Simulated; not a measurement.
An input:

```yaml
crystal:
  lattice:
    - [2.7834298825, 0.0, 0.0]
    - [-1.3917149413, 2.4105209879, 0.0]
    - [0.0, 0.0, 9.0929892703]
  atoms:
    - { symbol: Ir, position: [0.0, 0.0, 0.0] }
    - { symbol: Ir, position: [0.0, 0.0, 0.5] }
    - { symbol: Ir, position: [0.3333333333, 0.6666666667, 0.25] }
    - { symbol: Ir, position: [0.6666666667, 0.3333333333, 0.75] }
hamiltonian:
  xc: revpbe
  pseudopotentials:
    kind: paw
    paw:
      Ir: "pseudopotentials/Ir.paw"
basis:
  ecutwfc: 420
  fft_grid_basis: typed
kpoints:
  mp_grid: { grid: [15, 15, 4], shift: [0, 0, 0] }
magnetization:
  spin_polarized: false
scf:
  occupations: { method: fermi_dirac, width: 0.1 }
  lower_state_search: "off"
output:
  stress: true
```

and its output:

```
Engine: dft, aarch64-unknown-linux-gnu
Pseudopotentials: kind: paw
Pseudopotential: Ir, paw, valence charge 17, recommended cutoff 420 eV (normal) 
Functional definition: revPBE
  parameter kappa = 1.245
  parameter beta = 0.06672455060314922
  exchange = pbe_x(kappa = kappa, mu = beta*pi^2/3)
  correlation = pbe_c(beta = beta)
Crystal: 4 atoms, lattice volume = 61.010 Å³
Basis set: ecut = 420 eV, 1195 PW (Γ)
Bands: 41, of which v1, the nominal top of the filled ones, is band 34 counted from 1 (33 counted from 0)
Symmetry: 24 space group operations
Space group: P63/mmc (ITA 194), of the structure as read, at distance tolerance 3.9e-5 Å
k-points: 81 of 900
Non-local potential: Ir, projectors of the file, l = 0: 3, l = 1: 2, l = 2: 2, l = 3: 1
PAW form: soft (Blöchl's): semilocal exchange-correlation on the pseudo side does not see the compensation charge
PAW frozen core: Ir, regenerated for the run's functional, and the local potential with it (the file was generated under x = pbe(κ = 0.804, μ = 0.2195149727645171), c = pbe(β = 0.06672455060314922))
PAW one-centre angular grid: Ir, 590 points (default); XC on 64 Gauss nodes
Initial density: superposition of atomic densities (neutral atoms: chi_scale 0, normalization atom), corrected by the library's trained network
Initial wavefunctions: pseudopotential atomic-orbital guess
Functional: x = revpbe(κ = 1.245, μ = 0.2195149727645171), c = pbe(β = 0.06672455060314922)
SCF iter   1: F=—  HF=-47779.358824 eV  |F-HF|=—  |Δ(HF+E_count)|=         —  Δρ=6.76e-3  dr2=7.52e-3  ethr=1.77e-3  ⟨swp⟩=5.3  Hψ=10627  notcnv=0  defer=4
SCF iter   2: F=—  HF=-47779.366033 eV  |F-HF|=—  |Δ(HF+E_count)|=   7.21e-3  Δρ=3.86e-3  dr2=2.62e-3  ethr=1.11e-5  ⟨swp⟩=2.0  Hψ=5225  notcnv=0  defer=7
SCF iter   3: F=—  HF=-47779.368566 eV  |F-HF|=—  |Δ(HF+E_count)|=   2.53e-3  Δρ=3.55e-4  dr2=3.42e-5  ethr=3.85e-6  ⟨swp⟩=2.0  Hψ=4728  notcnv=0  defer=7
SCF iter   4: F=—  HF=-47779.368579 eV  |F-HF|=—  |Δ(HF+E_count)|=   1.36e-5  Δρ=1.15e-4  dr2=4.86e-6  ethr=5.03e-8  ⟨swp⟩=2.3  Hψ=4572  notcnv=0  defer=7
SCF iter   5: F=—  HF=-47779.368582 eV  |F-HF|=—  |Δ(HF+E_count)|=   2.41e-6  Δρ=2.32e-5  dr2=2.44e-7  ethr=7.15e-9  ⟨swp⟩=2.1  Hψ=4163  notcnv=0  defer=7
SCF iter   6: F=-47779.368582 eV  HF=-47779.368582 eV  |F-HF|=1.33e-9  |Δ(HF+E_count)|=   2.18e-8  Δρ=3.38e-6  dr2=5.85e-9  ethr=1.47e-10  ⟨swp⟩=4.0  Hψ=10594  notcnv=0
SCF 1 converged in 6 iterations: F = -47779.368582 eV  dr2 = 5.85e-9
SCF converged after 6 iterations
Free energy (F): -47779.368582 eV
Harris-Foulkes:  -47779.368582 eV  (|F-HF|=1.33e-9)
Internal energy: -47779.224280 eV  (E = F + TS)
E sigma→0 (E₀):  -47779.296431 eV
Entropy (-TS):   -0.144302 eV (-36.075 meV/atom)
Fermi energy:    23.545772 eV
--- Per-component energies (eV) ---
  E_band       = -462.684096
  E_kinetic    = 2482.074920
  E_local      = -4599.054659  (includes V_loc(G=0)·N_el)
  E_nonlocal   = 287.398486
  E_hartree    = 1742.782151
  E_xc         = -1068.806055
  E_vxc        = -1195.006198  (∫ρ·V_xc dr)
  E_paw        = -36930.381206  (= ΣΔE_a)
  E_vpaw       = -923.660380  (= ΣTr[D̂ρ^β])
  E_aug_tail   = 0.000263  (compensation charges beyond the density's cutoff)
  E_ewald      = -9693.145403
  E_core_change = -0.092779  (= ΣΔE_core)
  E_smearing   = -0.144302  (= −TS)
  E_closure    = 0.000000  (closes the sum)
  Σ components = -47779.368582   (vs F -47779.368582, Δ=0.00e0)
--- Stress (GPa, compression-positive) ---
      -11.875500      -0.000000       0.000000
        0.000000     -11.875500       0.000000
        0.000000       0.000000     -11.979860
  P = ⅓ Tr σ = -11.9103 GPa (-119.103 kbar)
```

Cost: the revPBE equation of state behind this (4 atoms in its input) took 7 s of wall time on 2 threads (processor not recorded). The program was a development build.
